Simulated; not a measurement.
**CeCo2Si2: single run**

The input file (plane waves):

```yaml
crystal:
  lattice:
    - [0.0, 4.13947, 0.0]
    - [4.13947, 0.0, 0.0]
    - [2.069735, 2.069735, -4.89483]
  atoms:
    - { symbol: Co, position: [0.75, 0.25, 0.5] }
    - { symbol: Co, position: [0.25, 0.75, 0.5] }
    - { symbol: Si, position: [0.375, 0.375, 0.25] }
    - { symbol: Si, position: [0.625, 0.625, 0.75] }
    - { symbol: Ce, position: [0.0, 0.0, 0.0] }
  symmetry: { tolerance: 0.0003 }
kpoints:
  mp_grid: { grid: [5, 5, 5], shift: [0, 0, 0] }
  KSPACING: 0.3
magnetization:
  spin_polarized: false
scf:
  occupations: { method: gaussian, width: 0.0315 }
  max_iter: 50
hamiltonian:
  pseudopotentials: { kind: paw }
  xc: pbe
basis:
  ecutwfc: 420
output:
  forces: true
  stress: true
  eigenvalues: true
```

Run with:

```bash
dft run input.yaml --threads 1 --pin off --max-ram 2560MiB --backend cpu --events-out ev --progress --plain --runs-dir out
```

Origin of the cell: a known structure type with other elements, at an estimated volume, so it need not be a known compound.

Output:

```
Error: YAML parse error: error: line 15 column 3: unknown field `KSPACING`, expected one of mp_grid, list, band_path, initial_grid, further_shifts
  --> <input>:15:3
   |
13 | kpoints:
14 |   mp_grid: { grid: [5, 5, 5], shift: [0, 0, 0] }
15 |   KSPACING: 0.3
   |   ^ unknown field `KSPACING`, expected one of mp_grid, list, band_path, initial_grid, further_shifts
16 | magnetization:
17 |   spin_polarized: false
   |
```

Problem. What is wrong with this input?

Solution. It holds a keyword of another program: `kpoints.KSPACING` typed as 0.3. The program refused the input.

The run behind this (5 atoms in its input) lasted 0.04 s of wall time on one thread (processor not recorded). The program was a development build.
